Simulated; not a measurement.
# Notes on a calculation: TiS, relaxed from a zincblende start to space group R3m (read at 0.02 Å)

Level of theory: DFT, PBE, scalar-relativistic, collinear spin; plane waves to 420 eV with PAW datasets, 10×10×5 k-mesh, Gaussian smearing of 0.05 eV. The datasets are the program's generated set soft_2.

This is a trial structure; measured cells of the compound in the Crystallography Open Database are in space groups R-3m, P63/mmc.

The first cell:

```yaml
crystal:
  lattice:
    - [0.00000, 2.94148, 2.94148]
    - [2.94148, 0.00000, 2.94148]
    - [2.94148, 2.94148, 0.00000]
  atoms:
    - { symbol: Ti, position: [0.00000, 0.00000, 0.00000] }
    - { symbol: S, position: [0.25000, 0.25000, 0.25000] }
```

Starting moments (μB, in the order of the atoms): 2.0, 0.0.

The steps in volume:

| run | level | k-mesh | kind | V (Å³/atom) | P (GPa) | E − E(final) (meV/atom) | gap on the mesh (eV) | largest moment (μB) |
| --- | --- | --- | --- | --- | --- | --- | --- | --- |
| 1 | PBE | 10×10×10 | fixed cell | 25.45 | -8.5 | 192.2 | metal | 1.44 |
| 2 | PBE | 10×10×10 | fixed cell | 24.02 | -8.3 | 118.8 | metal | 1.06 |
| 3 | PBE | 10×10×10 | fixed cell | 21.61 | -4.2 | 19.3 | metal | 0.68 |
| 4 | PBE | 10×10×10 | fixed cell | 20.11 | 0.9 | 4.3 | metal | 0.46 |
| 5 | PBE | 10×10×10 | fixed cell | 20.34 | 0.3 | 3.0 | metal | 0.59 |
| 6 | PBE | 10×10×10 | fixed cell | 20.47 | -0.2 | 3.0 | metal | 0.60 |
| 7 | PBE | 10×10×10 | fixed cell | 20.42 | 0.0 | 2.9 | metal | 0.60 |
| 8 | PBE | 10×10×5 | shape and atoms relaxed, volume fixed, new magnetic order | 20.42 | -0.3 | 0.0 | metal | 0.51 |
| 9 | PBE | 10×10×5 | shape and atoms relaxed, volume fixed, new magnetic order | 20.34 | 0.1 | 0.0 | metal | 0.51 |

At this volume the pressure is 0.06 GPa.

The final structure (symmetry read at 0.01 Å). It takes space group R3m (No. 160, trigonal). The conventional cell has a = 3.828 Å, b = 3.828 Å, c = 9.616 Å, α = 90.00°, β = 90.00°, γ = 120.00°. Ti (site symmetry 3m) has 4 S at 2.36 to 2.37 Å as nearest neighbours. S (site symmetry 3m) has 4 Ti at 2.36 to 2.37 Å as nearest neighbours. (Neighbours are counted to 15 % beyond the shortest distance.)

Among 5 magnetic starts the lowest energy, to 0.5 meV/atom, came from: antiferromagnetic, doubled cell, propagation vector (0, 0, 1/2). The next state (small parallel starting moments) lies 2.6 meV/atom higher. At the final geometry the gap, band path included, is zero (metallic) and the site spin moments are Ti 0.51, -0.51 μB. The equation of state gives B0 = 81 GPa and B0′ = 4.2. The runs in the table took roughly 4 core-minutes.

The moments change along the equation of state, so B0 holds a magnetic softening and is less sure. The run wasn't fully tested for a lower electronic state. Site moments are of spin, integrated over atomic spheres. Compounds of this kind are often insulators, Mott or charge-transfer ones with an open 3d shell, so the metal found may come from the functional, which lacks a U or exact exchange, or from the structure.
